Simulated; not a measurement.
**Structure search: one Sb2O candidate**

Level of theory: DFT PBE, scalar-relativistic, plane waves, PAW. Cutoff 420 eV, Gaussian smearing, Γ-centred meshes. Cell and atoms relax first on a coarse mesh, the cell is then made exact in the group found at 0.06 to 0.08 Å, and last on a converged mesh; the steps can't lower the symmetry of their start. No spin polarisation.

The guess for Sb2O was made by a generator: random cell by space group and Wyckoff sites (Pmmn, No. 59). Its size is a rough estimate.

```cif
data_structure
_symmetry_space_group_name_H-M 'P 1'
_symmetry_Int_Tables_number 1
_cell_length_a 4.3565
_cell_length_b 4.9447
_cell_length_c 6.1329
_cell_angle_alpha 90.000
_cell_angle_beta 90.000
_cell_angle_gamma 90.000
_cell_volume 132.11
loop_
_atom_site_label
_atom_site_type_symbol
_atom_site_fract_x
_atom_site_fract_y
_atom_site_fract_z
_atom_site_occupancy
Sb1 Sb 0.00000 0.50000 0.56266 1
Sb2 Sb 0.50000 0.00000 0.43734 1
Sb3 Sb 0.00000 0.50000 0.09615 1
Sb4 Sb 0.50000 0.00000 0.90385 1
O1 O 0.00000 0.50000 0.87241 1
O2 O 0.50000 0.00000 0.12759 1
```

The zero of energy is the elements' standard structures at the same level (O₂ as a molecule); no fitted shifts are applied.

Problem. Which structure results?

Solution. The symmetry goes from Pmmn (No. 59) to I4/mmm (No. 139), and the primitive cell from 6 to 3 atoms. The volume per atom grows by 17.2 %, from 22.0 to 25.8 Å³. The shortest distance goes from 1.37 Å (Sb–O) to 1.98 Å (Sb–O). The end is written in a standard setting, so origin, axes and order of atoms can differ from the start's. Conventional cell: a = 4.402 Å, c = 7.990 Å. Around Sb lies 1 O at 1.98 Å; O is surrounded by 2 Sb at 1.98 Å.

```cif
data_structure
_symmetry_space_group_name_H-M 'I4/mmm'
_symmetry_Int_Tables_number 139
_cell_length_a 4.4015
_cell_length_b 4.4015
_cell_length_c 7.9898
_cell_angle_alpha 90.000
_cell_angle_beta 90.000
_cell_angle_gamma 90.000
_cell_volume 154.79
loop_
_atom_site_label
_atom_site_type_symbol
_atom_site_symmetry_multiplicity
_atom_site_Wyckoff_symbol
_atom_site_fract_x
_atom_site_fract_y
_atom_site_fract_z
_atom_site_occupancy
Sb1 Sb 4 e 0.00000 0.00000 0.25201 1
O1 O 2 b 0.50000 0.50000 0.00000 1
```

Problem. Give its energy and gap.

Solution.

- Energy over the elements: −0.39 eV/atom
- Gap on the 12×12×12 mesh of the 3-atom cell: 0 eV (a metal)

The last run used Gaussian smearing of 0.10 eV. The end has Immm (No. 71) at a tolerance of 0.01 Å; the cell shown is made exact in the group found at 0.05 Å. These runs have no spin–orbit coupling, which can matter for Sb. Symmetry constrained the relaxation, so the result can be a saddle point. Another cell of the same search, in P1, lies 35 meV/atom lower, so this cell isn't the stable form at this level.

Timing: 3 of the runs behind this (PBE cell relaxation; inputs of 3 to 6 atoms) took 29 s to 4 min of wall time each, on one thread of AMD EPYC 9R45 (Zen 5). Launch command: `dft run input.yaml --threads 1 --pin off --max-ram 2560MiB --backend cpu --events-out ev --progress --plain --runs-dir out`. The hosts were shared, and the program was a development build.
